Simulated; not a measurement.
**What a trial cell of LiZrPd relaxes into**

These are results of DFT PBE, scalar-relativistic, plane waves, PAW, not measurements. Cutoff 420 eV, Γ-centred k mesh, Gaussian smearing, no spin polarisation in the final step.

The start puts LiZrPd on the sites of a reported LiBeP cell (P4/nmm, No. 129), with Zr in place of Be, Pd in place of P, at a guessed volume.

```yaml
crystal:
  lattice:
    - [3.85626, 0.00000, 0.00000]
    - [0.00000, 3.85626, 0.00000]
    - [0.00000, 0.00000, 6.43101]
  atoms:
    - { symbol: Li, position: [0.50000, 0.00000, 0.65900] }
    - { symbol: Li, position: [0.00000, 0.50000, 0.34100] }
    - { symbol: Zr, position: [0.00000, 0.00000, 0.00000] }
    - { symbol: Zr, position: [0.50000, 0.50000, 0.00000] }
    - { symbol: Pd, position: [0.50000, 0.00000, 0.21900] }
    - { symbol: Pd, position: [0.00000, 0.50000, 0.78100] }
```

Steps on the 4×4×4 mesh (6 atoms). 8 of 9 steps are shown, and the free energy counts from the last. Trial steps that were taken back and renewals of the plane-wave basis can be among the rows.

| step | ΔF (meV/atom) | V (Å³/atom) | P (GPa) | largest force component (eV/Å) |
| --- | --- | --- | --- | --- |
| 1 | 940.6 | 15.94 | 52.49 | 8.041 |
| 2 | 177.7 | 18.13 | 16.82 | 2.750 |
| 3 | 26.5 | 19.36 | 5.50 | 0.837 |
| 4 | 4.9 | 19.89 | 1.14 | 0.061 |
| 5 | 3.9 | 20.09 | 0.34 | 0.057 |
| 6 | 3.5 | 20.31 | 0.02 | 0.005 |
| 7 | 0.2 | 20.31 | 0.34 | 0.005 |
| 9 | 0.0 | 20.45 | 0.06 | 0.008 |

A final relaxation ran on a 10×10×6 mesh. The relaxed crystal, P4/nmm (No. 129):

```
Li Zr Pd
1.0
     4.13822    0.00000    0.00000
     0.00000    4.13822    0.00000
     0.00000    0.00000    7.18232
Li Zr Pd
2 2 2
Direct
  0.50000 0.00000 0.63823
  0.00000 0.50000 0.36177
  0.00000 0.00000 0.00000
  0.50000 0.50000 0.00000
  0.50000 0.00000 0.26501
  0.00000 0.50000 0.73499
```

```json
{"Volume per atom": "20.50 Å³", "Density": "5.52 g/cm³", "Energy over the elements": "-0.17 eV/atom", "Gap on the 10×10×6 mesh": "0 eV (a metal)"}
```

The zero of energy is the elements' standard structures at the same level; no fitted shifts are applied.

The final run used a 10×10×6 mesh on its 6-atom cell and 0.10 eV smearing. For metals, differences of a few meV/atom aren't resolved.

A structure relaxed within its symmetry needn't be a true minimum.

Cost: 3 runs of about 3 core-minutes in all, on Arm Neoverse V1 (shared hosts).